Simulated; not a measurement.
## Two states of NiF₂

```
Ni F
1.0
     4.70144    0.00000    0.00000
     0.00000    4.70144    0.00000
     0.00000    0.00000    3.09050
Ni F
2 4
Direct
  0.00000 0.00000 0.00000
  0.50000 0.50000 0.50000
  0.30400 0.30400 0.00000
  0.69600 0.69600 0.00000
  0.80400 0.19600 0.50000
  0.19600 0.80400 0.50000
```

Method: PBEsol, with U_eff = 4.72 eV on Ni d (all-electron-ortho-atomic projectors); PAW, plane waves to 420 eV, 5×5×8 Γ-centred mesh, gaussian occupations (width 0.0164 eV), atoms fixed.

State A: Ni1 up, Ni2 up (collinear spin). State B: Ni1 up, Ni2 down (collinear spin).

Task: Which state is lower, and how do they differ?

Result: State B is lower by 8.7 meV an atom at zero smearing.

```csv
state,free energy (meV/atom),largest moment in a small sphere (μB),net moment (μB/cell),gap on mesh (eV),pressure (GPa),largest force (eV/Å)
A,8.7,1.74,4.00,3.63,-2.3,0.02
B,0.0,1.72,0.00,4.14,-2.6,0.00
```

Origin: a known structure type with other elements, at an estimated volume, so it need not be a known compound. Caveats: gaps of Fe, Co and Ni magnets come out low on these datasets; an odd or shifted mesh can miss the band edges, so this level's true gap may be smaller.

Run times: of two timed runs behind this (inputs of 6 atoms), the shorter took 40 s of wall time and the longer 44 s, on one thread (processor not recorded). The program was a development build.
